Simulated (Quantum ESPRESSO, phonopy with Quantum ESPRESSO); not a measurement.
# SiC (P6_3mc): a volume series of phonon spectra, part 7 of 10

Which modes of SiC drive its thermal expansion?

Quantum ESPRESSO 7.5; DFT PBE, scalar-relativistic, plane waves, GBRV ultrasoft pseudopotentials.

So far. Step 13 (Phonons, V/V0 1.015): The time given is that of the 4 pw.x runs on displaced cells behind this step. Step 14 (Relaxing at fixed volume, V/V0 0.985): After the last step pw.x solved the final cell once more on a basis chosen for it, which moves the energy without moving the atoms.

## Step 15: Self-consistent run, V/V0 0.985

A tight ground state at this cell gives the energy of this member; its pressure is the stress at this cutoff, which can carry an offset from the finite basis.

File scf.in:

```
&CONTROL
  calculation = 'scf'
  prefix      = 'x'
  outdir      = './tmp'
  pseudo_dir  = './pseudo'
  tprnfor     = .true.
  tstress     = .true.
/
&SYSTEM
  ibrav       = 0
  nat         = 4
  ntyp        = 2
  ecutwfc     = 45.0
  ecutrho     = 270.0
  occupations = 'fixed'
  nbnd        = 10
/
&ELECTRONS
  conv_thr         = 1.0d-12
  mixing_beta      = 0.7
  electron_maxstep = 100
/
ATOMIC_SPECIES
 Si     28.0850  Si.upf
 C      12.0110  C.upf
CELL_PARAMETERS angstrom
     3.075390675    0.000000000    0.000000000
    -1.537695338    2.663366451    0.000000000
     0.000000000    0.000000000    5.046476018
ATOMIC_POSITIONS crystal
 Si     0.333333333   0.666666667   0.004591850
 Si     0.666666667   0.333333333   0.504591850
 C      0.333333333   0.666666667   0.380408150
 C      0.666666667   0.333333333   0.880408150
K_POINTS automatic
 12 12 6 0 0 0
```

Launch:

```
> OMP_NUM_THREADS=1 mpirun -n 8 pw.x -nk 8 -in scf.in > scf.out
```

The log of the run:

```text
[banner, memory and clock lines left out]
Program PWSCF v.7.5

     Message from routine setup:
     using ibrav=0 with symmetry is DISCOURAGED, use correct ibrav instead

     G-vector sticks info

     bravais-lattice index     =            0
     lattice parameter (alat)  =       5.8116  a.u.
     unit-cell volume          =     278.9434 (a.u.)^3
     number of atoms/cell      =            4
     number of atomic types    =            2
     number of electrons       =        16.00
[...]
atom    4 type  2   force =     0.00000000    0.00000000    0.00000046

     Total force =     0.000001     Total SCF correction =     0.000000

     Computing stress (Cartesian axis) and pressure

          total   stress  (Ry/bohr**3)                   (kbar)     P=       33.29
   0.00022639   0.00000000   0.00000000           33.30        0.00        0.00
   0.00000000   0.00022639   0.00000000            0.00       33.30        0.00
   0.00000000   0.00000000   0.00022620            0.00        0.00       33.28

     XML data file, charge density, pseudopotentials, collected wavefunctions
[key lines of the parts left out:]
!    total energy              =     -42.23359053 Ry
convergence has been achieved in  13 iterations
```

Run time: 4.3 s. Hardware: 8 MPI ranks of Arm Neoverse V2, shared host.

The run ends at a pressure of 3.33 GPa.

## Step 16: Zone-centre response

In a polar crystal the Born charges and ε∞ give the long-range dipole term that a finite supercell misses. They are those of this k-mesh and were not tested on a denser one; where the gap is small they converge slowly, and the LO modes with them.

File ph.in:

```
phonons
&INPUTPH
  prefix = 'x'
  outdir = './tmp'
  fildyn = 'x.dyn'
  tr2_ph = 1.0d-18
  epsil  = .true.
/
0.000000000 0.000000000 0.000000000
```

scf.in is that of step 15.

Launch:

```
> OMP_NUM_THREADS=1 mpirun -n 8 ph.x -nk 8 -in ph.in > ph.out
```

The log of the run:

```text
[banner, memory and clock lines left out]
Program PHONON v.7.5

     ./tmp/x.save/

     IMPORTANT: XC functional enforced from input :
     Exchange-correlation= PBE
                           (   1   4   3   4   0   0   0)
     Any further DFT definition will be discarded
     Please, verify this is what you really want

     G-vector sticks info

     Reading collected, re-writing distributed wavefunctions in ./tmp/

     Number and degeneracy of irreps per q-point
       N         xq(1)         xq(2)         xq(3)   N irreps
[...]
**************************************************************************

     Mode symmetry, C_6v (6mm)  point group:

     freq (   1-   2) =         -5.0  [cm-1]   --> E_1             I+R
     freq (   3-   3) =          5.8  [cm-1]   --> A_1             I+R
     freq (   4-   5) =        256.6  [cm-1]   --> E_2             R
     freq (   6-   6) =        593.7  [cm-1]   --> B_1
     freq (   7-   8) =        759.4  [cm-1]   --> E_2             R
     freq (   9-   9) =        764.1  [cm-1]   --> A_1             I+R
     freq (  10-  11) =        793.2  [cm-1]   --> E_1             I+R
     freq (  12-  12) =        831.5  [cm-1]   --> B_1
```

The job ended after 91 s (8 MPI ranks; 12 min of CPU time).

The Born charges sum to zero within 0.0034 e; the rest is removed before use. Acoustic frequencies in this log differ from zero by the error of the sum rule, which ph.x does not impose.

## Step 17: A displaced supercell

One atom (for the harmonic constants) or a pair of atoms (for the cubic ones) is moved by a few hundredths of an ångström; the forces on all atoms give a column of force constants. The threshold is tight because the forces are small.

System of this step: SiC. The cell holds 32 atoms: 16 Si and 16 C. Cell: a = 6.151 Å, b = 6.151 Å, c = 10.093 Å, α = 90.0°, β = 90.0°, γ = 120.0°. It derives from SiC, repeated 2×2×2.

File disp-00001.in:

```
&CONTROL
  calculation = 'scf'
  prefix      = 'x'
  outdir      = './tmp'
  pseudo_dir  = './pseudo'
  tprnfor     = .true.
  disk_io     = 'none'
/
&SYSTEM
  ibrav       = 0
  nat         = 32
  ntyp        = 2
  ecutwfc     = 45.0
  ecutrho     = 270.0
  occupations = 'fixed'
  nbnd        = 66
/
&ELECTRONS
  conv_thr         = 1.0d-11
  mixing_beta      = 0.7
  electron_maxstep = 100
/
ATOMIC_SPECIES
 Si     28.0850  Si.upf
 C      12.0110  C.upf
CELL_PARAMETERS angstrom
     6.150781350    0.000000000    0.000000000
    -3.075390675    5.326732902    0.000000000
     0.000000000    0.000000000   10.092952036
ATOMIC_POSITIONS crystal
 Si     0.168358790   0.333333333   0.003988049
 Si     0.666666667   0.333333333   0.002295925
 Si     0.166666667   0.833333333   0.002295925
 Si     0.666666667   0.833333333   0.002295925
 Si     0.166666667   0.333333333   0.502295925
 Si     0.666666667   0.333333333   0.502295925
 Si     0.166666667   0.833333333   0.502295925
 Si     0.666666667   0.833333333   0.502295925
 Si     0.333333333   0.166666667   0.252295925
 Si     0.833333333   0.166666667   0.252295925
 Si     0.333333333   0.666666667   0.252295925
 Si     0.833333333   0.666666667   0.252295925
 Si     0.333333333   0.166666667   0.752295925
 Si     0.833333333   0.166666667   0.752295925
 Si     0.333333333   0.666666667   0.752295925
 Si     0.833333333   0.666666667   0.752295925
 C      0.166666667   0.333333333   0.190204075
 C      0.666666667   0.333333333   0.190204075
 C      0.166666667   0.833333333   0.190204075
 C      0.666666667   0.833333333   0.190204075
 C      0.166666667   0.333333333   0.690204075
 C      0.666666667   0.333333333   0.690204075
 C      0.166666667   0.833333333   0.690204075
 C      0.666666667   0.833333333   0.690204075
 C      0.333333333   0.166666667   0.440204075
 C      0.833333333   0.166666667   0.440204075
 C      0.333333333   0.666666667   0.440204075
 C      0.833333333   0.666666667   0.440204075
 C      0.333333333   0.166666667   0.940204075
 C      0.833333333   0.166666667   0.940204075
 C      0.333333333   0.666666667   0.940204075
 C      0.833333333   0.666666667   0.940204075
K_POINTS automatic
 4 4 2 0 0 0
```

Launch:

```
> OMP_NUM_THREADS=1 mpirun -n 2 pw.x -nk 2 -in disp-00001.in > disp-00001.out
```

The log of the run:

```text
[banner, memory and clock lines left out]
Program PWSCF v.7.5

     G-vector sticks info

     bravais-lattice index     =            0
     lattice parameter (alat)  =      11.6233  a.u.
     unit-cell volume          =    2231.5469 (a.u.)^3
     number of atoms/cell      =           32
     number of atomic types    =            2
     number of electrons       =       128.00
     number of Kohn-Sham states=           66
     kinetic-energy cutoff     =      45.0000  Ry
[...]
atom    1 type  1   force =    -0.01027278    0.00010468   -0.01701950
     atom    2 type  1   force =     0.00217783   -0.00071406   -0.00118069
     atom    3 type  1   force =     0.00070759   -0.00084850   -0.00080413
[...]
atom   31 type  2   force =     0.00089604   -0.00190914    0.00260182
     atom   32 type  2   force =    -0.00009717    0.00000083    0.00034591

     Total force =     0.022988     Total SCF correction =     0.000005
     Message from routine punch:
     Nothing written, as per user request (disk_io='none')
[key lines of the parts left out:]
!    total energy              =    -337.86798893 Ry
convergence has been achieved in  17 iterations
```

It took 7.5 min on 2 MPI ranks; 15 min of CPU time.

## Step 18: Lattice dynamics at this volume, V/V0 0.985

This step: DFT PBE, scalar-relativistic, plane waves, GBRV ultrasoft pseudopotentials (phonopy with Quantum ESPRESSO 4.10.0 / 7.5).

Wall time 7.5 min (8 threads).

No mode is imaginary beyond numerical noise along the path. The highest zone-centre mode (no LO–TO term) moved by +1.8 % for a volume change of -1.5 %.

The time given is that of the 4 pw.x runs on displaced cells behind this step.

## Step 19: Relaxing at fixed volume, V/V0 1.03

The volume is fixed at the new value while shape and atoms relax, so that only the volume differs between members of the series.

This step: DFT PBE, scalar-relativistic, plane waves, GBRV ultrasoft pseudopotentials (Quantum ESPRESSO 7.5).

System of this step: SiC. The structure is hexagonal, space group P6_3mc (No. 186). Conventional cell: a = 3.121 Å, b = 3.121 Å, c = 5.123 Å, α = 90.00°, β = 90.00°, γ = 120.00°. Nearest to Si lie 4 C at 1.91 to 1.93 Å. Nearest to C lie 4 Si at 1.91 to 1.93 Å. Farther neighbours are not listed.

File relax.in:

```
&CONTROL
  calculation   = 'vc-relax'
  prefix        = 'x'
  outdir        = './tmp'
  pseudo_dir    = './pseudo'
  tprnfor       = .true.
  tstress       = .true.
  forc_conv_thr = 2.0d-05
  etot_conv_thr = 1.0d-07
  nstep         = 40
/
&SYSTEM
  ibrav       = 0
  nat         = 4
  ntyp        = 2
  ecutwfc     = 45.0
  ecutrho     = 270.0
  occupations = 'fixed'
  nbnd        = 10
/
&ELECTRONS
  conv_thr         = 1.0d-11
  mixing_beta      = 0.7
  electron_maxstep = 100
/
&IONS
/
&CELL
  press_conv_thr = 0.1
  cell_dofree    = 'shape'
/
ATOMIC_SPECIES
 Si     28.0850  Si.upf
 C      12.0110  C.upf
CELL_PARAMETERS angstrom
     3.121402821    0.000000000    0.000000000
    -1.560701410    2.703214138    0.000000000
     0.000000000    0.000000000    5.122596604
ATOMIC_POSITIONS crystal
 Si     0.333333333   0.666666667   0.004583523
 Si     0.666666667   0.333333333   0.504583523
 C      0.333333333   0.666666667   0.380416477
 C      0.666666667   0.333333333   0.880416477
K_POINTS automatic
 12 12 6 0 0 0
```

Launch:

```
> OMP_NUM_THREADS=1 mpirun -n 8 pw.x -nk 8 -in relax.in > relax.out
```

The log of the run:

```text
[banner, memory and clock lines left out]
Program PWSCF v.7.5

     Message from routine setup:
     using ibrav=0 with symmetry is DISCOURAGED, use correct ibrav instead

     G-vector sticks info

     bravais-lattice index     =            0
     lattice parameter (alat)  =       5.8986  a.u.
     unit-cell volume          =     291.6870 (a.u.)^3
     number of atoms/cell      =            4
     number of atomic types    =            2
     number of electrons       =        16.00
[...]
atom    4 type  2   force =    -0.00000000   -0.00000000   -0.00000031

     Total force =     0.000001     Total SCF correction =     0.000000

     Computing stress (Cartesian axis) and pressure

          total   stress  (Ry/bohr**3)                   (kbar)     P=      -59.46
[...]
0.00000000  -0.00040422   0.00000000            0.00      -59.46        0.00
   0.00000000   0.00000000  -0.00040420            0.00        0.00      -59.46

     XML data file, charge density, pseudopotentials, collected wavefunctions
[key lines of the parts left out:]
!    total energy              =     -42.23239564 Ry
convergence has been achieved in  16 iterations
```

Wall time 11 s (8 MPI ranks); 86 s of CPU time.

Little changed from the start: no atom moved by 0.005 Å and no cell edge by 0.1 %.

After the last step pw.x solved the final cell once more on a basis chosen for it, which moves the energy without moving the atoms.

## Step 20: Ground state at this cell, V/V0 1.03

A tight ground state at this cell gives the energy of this member; its pressure is the stress at this cutoff, which can carry an offset from the finite basis.

File scf.in:

```
&CONTROL
  calculation = 'scf'
  prefix      = 'x'
  outdir      = './tmp'
  pseudo_dir  = './pseudo'
  tprnfor     = .true.
  tstress     = .true.
/
&SYSTEM
  ibrav       = 0
  nat         = 4
  ntyp        = 2
  ecutwfc     = 45.0
  ecutrho     = 270.0
  occupations = 'fixed'
  nbnd        = 10
/
&ELECTRONS
  conv_thr         = 1.0d-12
  mixing_beta      = 0.7
  electron_maxstep = 100
/
ATOMIC_SPECIES
 Si     28.0850  Si.upf
 C      12.0110  C.upf
CELL_PARAMETERS angstrom
     3.121144913    0.000000000    0.000000000
    -1.560572456    2.702990783    0.000000000
     0.000000000    0.000000000    5.123443223
ATOMIC_POSITIONS crystal
 Si     0.333333333   0.666666667   0.004560548
 Si     0.666666667   0.333333333   0.504560548
 C      0.333333333   0.666666667   0.380439452
 C      0.666666667   0.333333333   0.880439452
K_POINTS automatic
 12 12 6 0 0 0
```

Launch:

```
> OMP_NUM_THREADS=1 mpirun -n 8 pw.x -nk 8 -in scf.in > scf.out
```

The log of the run:

```text
[banner, memory and clock lines left out]
Program PWSCF v.7.5

     Message from routine setup:
     using ibrav=0 with symmetry is DISCOURAGED, use correct ibrav instead

     G-vector sticks info

     bravais-lattice index     =            0
     lattice parameter (alat)  =       5.8981  a.u.
     unit-cell volume          =     291.6870 (a.u.)^3
     number of atoms/cell      =            4
     number of atomic types    =            2
     number of electrons       =        16.00
[...]
atom    4 type  2   force =     0.00000000   -0.00000000   -0.00000031

     Total force =     0.000001     Total SCF correction =     0.000000

     Computing stress (Cartesian axis) and pressure

          total   stress  (Ry/bohr**3)                   (kbar)     P=      -59.46
  -0.00040422   0.00000000   0.00000000          -59.46        0.00        0.00
   0.00000000  -0.00040422   0.00000000            0.00      -59.46        0.00
   0.00000000   0.00000000  -0.00040420            0.00        0.00      -59.46

     XML data file, charge density, pseudopotentials, collected wavefunctions
[key lines of the parts left out:]
!    total energy              =     -42.23239565 Ry
convergence has been achieved in  13 iterations
```

Wall time 4.5 s (8 MPI ranks); 35 s of CPU time.

The run ends at a pressure of -5.95 GPa.

## Step 21: Born charges and dielectric tensor

In a polar crystal the Born charges and ε∞ give the long-range dipole term that a finite supercell misses. They are those of this k-mesh and were not tested on a denser one; where the gap is small they converge slowly, and the LO modes with them.

ph.in is that of step 16.

scf.in is that of step 20.

Launch:

```
> OMP_NUM_THREADS=1 mpirun -n 8 ph.x -nk 8 -in ph.in > ph.out
```

The log of the run:

```text
[banner, memory and clock lines left out]
Program PHONON v.7.5

     ./tmp/x.save/

     IMPORTANT: XC functional enforced from input :
     Exchange-correlation= PBE
                           (   1   4   3   4   0   0   0)
     Any further DFT definition will be discarded
     Please, verify this is what you really want

     G-vector sticks info

     Reading collected, re-writing distributed wavefunctions in ./tmp/

     Number and degeneracy of irreps per q-point
       N         xq(1)         xq(2)         xq(3)   N irreps
[...]
**************************************************************************

     Mode symmetry, C_6v (6mm)  point group:

     freq (   1-   2) =         -4.0  [cm-1]   --> E_1             I+R
     freq (   3-   3) =         -3.1  [cm-1]   --> A_1             I+R
     freq (   4-   5) =        257.6  [cm-1]   --> E_2             R
     freq (   6-   6) =        568.2  [cm-1]   --> B_1
     freq (   7-   8) =        715.3  [cm-1]   --> E_2             R
     freq (   9-   9) =        725.9  [cm-1]   --> A_1             I+R
     freq (  10-  11) =        754.2  [cm-1]   --> E_1             I+R
     freq (  12-  12) =        789.8  [cm-1]   --> B_1
```

Run time: 90 s. Hardware: 8 MPI ranks.

The Born charges sum to zero within 0.0034 e; the rest is removed before use. Acoustic frequencies in this log differ from zero by the error of the sum rule, which ph.x does not impose.

## Step 22: A displaced supercell

One atom (for the harmonic constants) or a pair of atoms (for the cubic ones) is moved by a few hundredths of an ångström; the forces on all atoms give a column of force constants. The threshold is tight because the forces are small.

System of this step: SiC. The cell holds 32 atoms: 16 Si and 16 C. Its edges and angles: a = 6.242 Å, b = 6.242 Å, c = 10.247 Å, α = 90.0°, β = 90.0°, γ = 120.0°. It derives from SiC, repeated 2×2×2.

File disp-00001.in:

```
&CONTROL
  calculation = 'scf'
  prefix      = 'x'
  outdir      = './tmp'
  pseudo_dir  = './pseudo'
  tprnfor     = .true.
  disk_io     = 'none'
/
&SYSTEM
  ibrav       = 0
  nat         = 32
  ntyp        = 2
  ecutwfc     = 45.0
  ecutrho     = 270.0
  occupations = 'fixed'
  nbnd        = 66
/
&ELECTRONS
  conv_thr         = 1.0d-11
  mixing_beta      = 0.7
  electron_maxstep = 100
/
ATOMIC_SPECIES
 Si     28.0850  Si.upf
 C      12.0110  C.upf
CELL_PARAMETERS angstrom
     6.242289825    0.000000000    0.000000000
    -3.121144912    5.405981567    0.000000000
     0.000000000    0.000000000   10.246886446
ATOMIC_POSITIONS crystal
 Si     0.168333537   0.333333333   0.003947144
 Si     0.666666667   0.333333333   0.002280274
 Si     0.166666667   0.833333333   0.002280274
 Si     0.666666667   0.833333333   0.002280274
 Si     0.166666667   0.333333333   0.502280274
 Si     0.666666667   0.333333333   0.502280274
 Si     0.166666667   0.833333333   0.502280274
 Si     0.666666667   0.833333333   0.502280274
 Si     0.333333333   0.166666667   0.252280274
 Si     0.833333333   0.166666667   0.252280274
 Si     0.333333333   0.666666667   0.252280274
 Si     0.833333333   0.666666667   0.252280274
 Si     0.333333333   0.166666667   0.752280274
 Si     0.833333333   0.166666667   0.752280274
 Si     0.333333333   0.666666667   0.752280274
 Si     0.833333333   0.666666667   0.752280274
 C      0.166666667   0.333333333   0.190219726
 C      0.666666667   0.333333333   0.190219726
 C      0.166666667   0.833333333   0.190219726
 C      0.666666667   0.833333333   0.190219726
 C      0.166666667   0.333333333   0.690219726
 C      0.666666667   0.333333333   0.690219726
 C      0.166666667   0.833333333   0.690219726
 C      0.666666667   0.833333333   0.690219726
 C      0.333333333   0.166666667   0.440219726
 C      0.833333333   0.166666667   0.440219726
 C      0.333333333   0.666666667   0.440219726
 C      0.833333333   0.666666667   0.440219726
 C      0.333333333   0.166666667   0.940219726
 C      0.833333333   0.166666667   0.940219726
 C      0.333333333   0.666666667   0.940219726
 C      0.833333333   0.666666667   0.940219726
K_POINTS automatic
 4 4 2 0 0 0
```

Launch:

```
> OMP_NUM_THREADS=1 mpirun -n 2 pw.x -nk 2 -in disp-00001.in > disp-00001.out
```

The log of the run:

```text
[banner, memory and clock lines left out]
Program PWSCF v.7.5

     G-vector sticks info

     bravais-lattice index     =            0
     lattice parameter (alat)  =      11.7962  a.u.
     unit-cell volume          =    2333.4957 (a.u.)^3
     number of atoms/cell      =           32
     number of atomic types    =            2
     number of electrons       =       128.00
     number of Kohn-Sham states=           66
     kinetic-energy cutoff     =      45.0000  Ry
[...]
atom    1 type  1   force =    -0.00935975    0.00009100   -0.01546595
     atom    2 type  1   force =     0.00204789   -0.00070692   -0.00110447
     atom    3 type  1   force =     0.00068484   -0.00078676   -0.00073175
[...]
atom   31 type  2   force =     0.00093540   -0.00154753    0.00249750
     atom   32 type  2   force =    -0.00009723    0.00000079    0.00032237

     Total force =     0.020782     Total SCF correction =     0.000006
     Message from routine punch:
     Nothing written, as per user request (disk_io='none')
[key lines of the parts left out:]
!    total energy              =    -337.85845930 Ry
convergence has been achieved in  17 iterations
```

Run time: 9 min. Hardware: 2 MPI ranks.

[end of part 7 of 10]

[Logs are printed without paths, hosts, clocks, repeated set-up lines and the standing remarks that a program may print on its own settings, such as how far it seeks lower states.]

[Hosts, paths, dates, database ids (printed as entryN), source tags and the programs' standing remarks are cut or masked in the printed files.]

[A step with changed settings may run another functional than the one named; its input shows which.]

[Of the runs on displaced cells, only some may be shown.]
